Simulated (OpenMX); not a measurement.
ZrB:

```
Zr B
1.0
     3.30629    0.00000    0.00000
     0.00000    3.35484    0.00000
     0.00000    0.00000    2.94334
Zr B
1 1
Direct
  0.00000 0.50000 0.14302
  0.50000 0.00000 0.76847
```

The cell was built by a generator and needn't be a form met in nature.

Base run:

| Item | Value |
| --- | --- |
| Program | OpenMX 3.8.5 |
| Functional | PBE |
| Dispersion | D3 |
| Potentials or basis | OpenMX 2013 PBE set, Zr7.0-s3p2d2, B7.0-s2p2d1, grid cutoff 400 Ry |
| k mesh | 7 × 7 × 7 |
| Occupations | fermi-dirac, width 0.05 eV |
| Spin | no spin polarisation |

Its results: band gap on the k mesh none (metal or under the smearing width); pressure -17.4 GPa; largest force 0.149 eV/Å.

Task: The run is repeated on the same cell with these changes: dispersion from D3 to none. What comes out?

Result: Band gap on the k mesh none (metal or under the smearing width); pressure -14.8 GPa; largest force 0.164 eV/Å.

Dispersion adds attraction, which lowers the pressure at fixed volume and, as a term added to the energy, leaves the levels alone.

Caveats: the basis of atomic orbitals isn't converged, which shifts pressures, moduli and gaps; pairwise dispersion overbinds metals, which lowers pressure and volume (some runs).

Wall time of the runs with 2 atoms in the input: PBE single point, 54 s; PBE+D3 single point, 56 s. They ran on one thread of AMD EPYC 9R45 (Zen 5). The times give a sense of scale, and aren't a controlled comparison. The hosts were shared with other jobs, which can slow a run.
